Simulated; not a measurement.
The elements of this relaxed trial crystal are hidden behind letters.

```
lattice vectors (Å)
   5.4958    0.0000    0.0000
   0.0000    5.4958    0.0000
   0.0000    0.0000    3.2231
fractional positions
X 0.0000 0.5000 0.5000
X 0.5000 0.0000 0.5000
X 0.0000 0.0000 0.0000
Z 0.5000 0.5000 0.5000
```

These are results of an electronic-structure code, DFT PBE, scalar-relativistic, plane waves, PAW, not measurements. Settings of the last relaxation (4-atom cell): 420 eV, 8×8×14 k points, Gaussian smearing of 0.10 eV, no spin polarisation.

| Item | Value |
| --- | --- |
| Space group | P4/mmm (No. 123) |
| Conventional cell | a = 5.496 Å, c = 3.223 Å |
| Volume per atom | 24.34 Å³ |
| Density | 3.54 g/cm³ |
| Energy over the elements | +0.13 eV/atom |
| Gap on the 8×8×14 mesh of the 4-atom cell | 0 eV (a metal) |

Energies are uncorrected and count from the elements' standard states at the same level.

**Question.** X is a d-block element of period 4 and Z is a p-block element of period 4. Which elements are they?

**Answer.** X = Sc, Z = Ge, so the formula is Sc3Ge. Density times volume gives a mean mass of 3.54 × 24.34/1.6605 = 51.9 u per atom, and this set has 51.9 u. Among the elements that the hints allow, noble gases aside, only these give it. Around Sc on a site of symmetry mmm lie 2 Ge at 2.75 Å and 6 Sc at 3.19–3.22 Å; around Sc on a site of symmetry 4/mmm lie 10 Sc at 3.19–3.22 Å; Ge has 4 Sc at 2.75 Å and 2 Ge at 3.22 Å.

Symmetry constrained the relaxation, so the result can be a saddle point. Another cell of Sc3Ge relaxed alike but with spin, in Pm-3m, lies 0.53 eV/atom lower, so this cell isn't the stable form at this level.

Wall times with 4 atoms in the input, where recorded: PBE single point (2 runs), 2.7 to 26 s each; PBE cell relaxation (4 runs), 18 s to 5.1 min each. They ran on one thread of Arm Neoverse V1. Launch command: `dft run input.yaml --threads 1 --pin off --max-ram 2560MiB --backend cpu --events-out ev --progress --plain --runs-dir out`. Each time covers all that its run computed. The hosts were shared, and the program was a development build.
